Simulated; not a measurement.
Method: DFT PBE, scalar-relativistic, plane waves, PAW. All cells share a 420 eV cutoff and Γ-centred k meshes spaced at most about 0.3 Å⁻¹ (about 0.25 or finer for metals, 2π included). No spin polarisation.

Temperature and zero-point effects are left out.

Question: Order these relaxed structures of Ge₂Bi₂S by energy, lowest first, with the energy over the lowest of them.
A.

```xyz
5
Lattice="-1.9298 1.9298 8.2098 1.9298 -1.9298 8.2098 1.9298 1.9298 -8.2098" Properties=species:S:1:pos:R:3 pbc="T T T"
Ge    0.0000    1.9298    4.1049
Ge    1.9298    0.0000    4.1049
Bi    0.0000    0.0000    6.5699
Bi    0.0000    0.0000    9.8496
S     0.0000    0.0000    0.0000
```

B.

```xyz
5
Lattice="5.5523 0.0000 0.0000 0.0000 5.5523 0.0000 0.0000 0.0000 5.1513" Properties=species:S:1:pos:R:3 pbc="T T T"
Ge    2.7762    0.0000    2.5757
Ge    0.0000    2.7762    2.5757
Bi    2.7762    2.7762    0.0000
Bi    0.0000    0.0000    2.5757
S     0.0000    0.0000    0.0000
```

C.

```xyz
5
Lattice="5.4264 0.0000 0.0000 0.0000 5.4264 0.0000 0.0000 0.0000 7.3989" Properties=species:S:1:pos:R:3 pbc="T T T"
Ge    2.7132    2.7132    1.2419
Ge    2.7132    2.7132    6.1569
Bi    2.7132    0.0000    3.6994
Bi    0.0000    2.7132    3.6994
S     2.7132    2.7132    3.6994
```

D.

```xyz
5
Lattice="4.5209 0.0000 0.0000 -2.2605 3.9152 0.0000 0.0000 0.0000 9.2568" Properties=species:S:1:pos:R:3 pbc="T T T"
Ge    0.0000    0.0000    2.3898
Ge    0.0000    0.0000    6.8670
Bi    0.0000    2.6102    8.0770
Bi    2.2605    1.3051    1.1798
S     0.0000    0.0000    4.6284
```

Answer: A (0 meV/atom), D (14 meV/atom), B (630 meV/atom), C (716 meV/atom). Forms: A I4/mmm; D P-3m1; B P4/mmm; C P4/mmm. C holds Ge–Ge pairs (shortest 2.48 Å) (bonds between like non-metal atoms; other contacts aren't counted). All come from invented guesses. The lowest form computed isn't among them: it has space group P-3m1 (No. 164), 25.2 Å³/atom and lies 64 meV/atom below the best shown. Even the lowest of the cells shown lies +0.17 eV/atom against the elements.

For metals, differences of a few meV/atom aren't resolved. Spin–orbit coupling, which can matter for Bi, is left out. Cells relaxed within their symmetry can be saddle points. Some structure types and database cells were kept out of the candidates from the start, so a known form may be missing.
